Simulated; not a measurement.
# Notes on VF2

```
CELL_PARAMETERS angstrom
4.84458 0.00000 0.00000
0.00000 4.84458 0.00000
0.00000 0.00000 3.18459
ATOMIC_POSITIONS crystal
V 0.00000 0.00000 0.00000
V 0.50000 0.50000 0.50000
F 0.30400 0.30400 0.00000
F 0.69600 0.69600 0.00000
F 0.80400 0.19600 0.50000
F 0.19600 0.80400 0.50000
```

Method: PBEsol, with U_eff = 6.45 eV on V d (all-electron-ortho-atomic projectors), collinear spin; PAW, plane waves to 420 eV, 5×5×7 Γ-centred mesh, gaussian occupations (width 0.023 eV), atoms fixed.

Magnetic state (reached from a saved solution, and it need not be the lowest): V1 up, V2 down.

Charges: Bader charges in e: V +1.65, F -0.82. In the mean V gives up most and F takes most.
Band edges: Within 0.7 eV of the edges, the states project mainly on V d (81 %) and F p (19 %) below the gap and on V s (74 %) and F s (20 %) above it.
Moments: V1 +2.77, V2 -2.77 μB of spin moment in Bader basins; net size 0.00 μB a cell.
Contacts: V–F at 2.08 Å: least valence density 0.36 e/Å³ and ELF 0.04 there. These are pseudo-fields; inside the PAW spheres they differ from the all-electron ones.
Electronic structure: The gap is 4.26 eV, indirect or between spins (the least direct gap found is 4.30 eV). A semilocal functional usually gives too small a gap.

Origin: a known structure type with other elements, at an estimated volume, so it need not be a known compound.

Run time: the run behind this (6 atoms in its input) took 75 s of wall time on one thread (processor not recorded). The program was a development build.
